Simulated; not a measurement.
Level of theory: DFT PBE, scalar-relativistic, plane waves, PAW. All cells share a 420 eV cutoff and Γ-centred k meshes spaced about 0.3 Å⁻¹ or finer (0.25 for metals, 2π included). No spin polarisation.

These are static total energies at zero pressure.

Two forms of Zr3W were relaxed alike.

A.

Space group Fm-3m (No. 225). a = 6.901 Å, b = 6.901 Å, c = 6.901 Å, α = 90.00°, β = 90.00°, γ = 90.00°
```json
{"atom": "Zr", "site": "8c", "symmetry": "-43m", "x": "0.2500", "y": "0.7500", "z": "0.7500"}
{"atom": "Zr", "site": "4b", "symmetry": "m-3m", "x": "0.5000", "y": "0.0000", "z": "0.0000"}
{"atom": "W", "site": "4a", "symmetry": "m-3m", "x": "0.0000", "y": "0.0000", "z": "0.0000"}
```

B.

Space group R-3m:H (No. 166). a = 9.723 Å, b = 9.723 Å, c = 2.998 Å, α = 90.00°, β = 90.00°, γ = 120.00°
```json
{"atom": "Zr", "site": "9e", "symmetry": ".2/m", "x": "0.6667", "y": "0.8333", "z": "0.3333"}
{"atom": "W", "site": "3a", "symmetry": "-3m", "x": "0.0000", "y": "0.0000", "z": "0.0000"}
```

Question: Which placement of the atoms is lower in energy, and by how much?

Answer: A is lower, by 21 meV/atom. The two share one framework of sites and differ in which element sits where. A has the BiF3 (D0_3) type, space group Fm-3m (No. 225), 20.5 Å³/atom and no gap on its mesh; B has space group R-3m (No. 166), 20.5 Å³/atom and no gap. Counting all near atoms (those within 1.25 times the shortest distance at each site; a plus sign parts nearer from farther groups), A and B both have Zr 8+6, W 8+6. Even the lower one lies +0.17 eV/atom against the reference forms of the elements (uncorrected), so neither is stable at this level. Both come from trial cells of a structure search, whose lowest cell (Cmcm, 20.8 Å³/atom) lies 26 meV/atom below the lower of the two.

The k mesh leaves some 4 meV/atom of noise in the energy of each metallic cell. Spin–orbit coupling, which can matter for W, is left out. Trial moments fell under 0.15 μB along the way in Fm-3m and R-3m; another start might hold them. Cells relaxed within their symmetry can be saddle points.

Wall-clock times, where recorded: PBE single point (2 runs, 4 atoms), 11 to 49 s each; PBE cell relaxation (3 runs, 4 to 8 atoms), 62 s to 11 min each. They ran on one thread of Intel Xeon at 2.5 GHz (Skylake/Cascade Lake). Launch command: `dft run input.yaml --threads 1 --pin off --max-ram 2560MiB --backend cpu --events-out ev --progress --plain --runs-dir out`. This isn't a like-for-like benchmark. The hosts were shared, and the program was a development build.
